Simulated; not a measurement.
**TaNO at a changed volume — ¹⁸¹Ta nuclear quadrupole resonance**

Cell: an entry of the Crystallography Open Database (COD), relaxed with PBE at fixed cell and then changed (volume scaled by 0.98).

```cif
data_TaNO
_symmetry_space_group_name_H-M 'P2_1/c'
_symmetry_Int_Tables_number 14
_cell_length_a 4.9565
_cell_length_b 5.0161
_cell_length_c 5.1651
_cell_angle_alpha 90.000
_cell_angle_beta 99.800
_cell_angle_gamma 90.000
loop_
_atom_site_label
_atom_site_type_symbol
_atom_site_symmetry_multiplicity
_atom_site_Wyckoff_symbol
_atom_site_fract_x
_atom_site_fract_y
_atom_site_fract_z
Ta Ta 4 e 0.2938 0.0457 0.2159
N N 4 e 0.4429 0.7559 0.4798
O O 4 e 0.0621 0.3258 0.3467
```

One atom of each set is listed.

Level of theory: DFT, PBE, plane waves and PAW (field gradients read without the response of the frozen cores, which leaves them typically 4 to 6 % off), scalar-relativistic, 420 eV cutoff, Γ-centred 4×4×4 k-points, Fermi–Dirac smearing 0.02 eV.

¹⁸¹Ta: I = 7/2, Q = 3170 mb (year-2017 value). Static lattice, zero field.

Task: Predict the zero-field ¹⁸¹Ta lines of each site.

Result: For I = 7/2 and η = 0 the lines are |C_Q|/14 times 1, 2 and 3; η shifts the lowest up most. At large η the states mix, and weaker lines appear at sums of the main ones; lines under 5 % of the strongest are left out.

```
site  atoms  V_zz (10²¹ V/m²)  C_Q (MHz)     η      line frequencies (MHz)
  Ta      4            -12.43       -953  0.76  123.8, 149.0, 191.6, 272.7
```

Without spin–orbit coupling the gradients at and beside Ta can be off by some per cent, at some sites by more. At this changed cell the PBE pressure is 9 GPa.

Hardware: 1 thread of Intel Xeon Platinum 8375C CPU @ 2.90GHz (Ice Lake) (x86_64; 8 cores open to the job, memory cap 3.0 GiB, no GPU), a shared host with a load of 0.7 a core. Wall time 13 s, CPU time 13 s, peak memory 0.54 GiB.
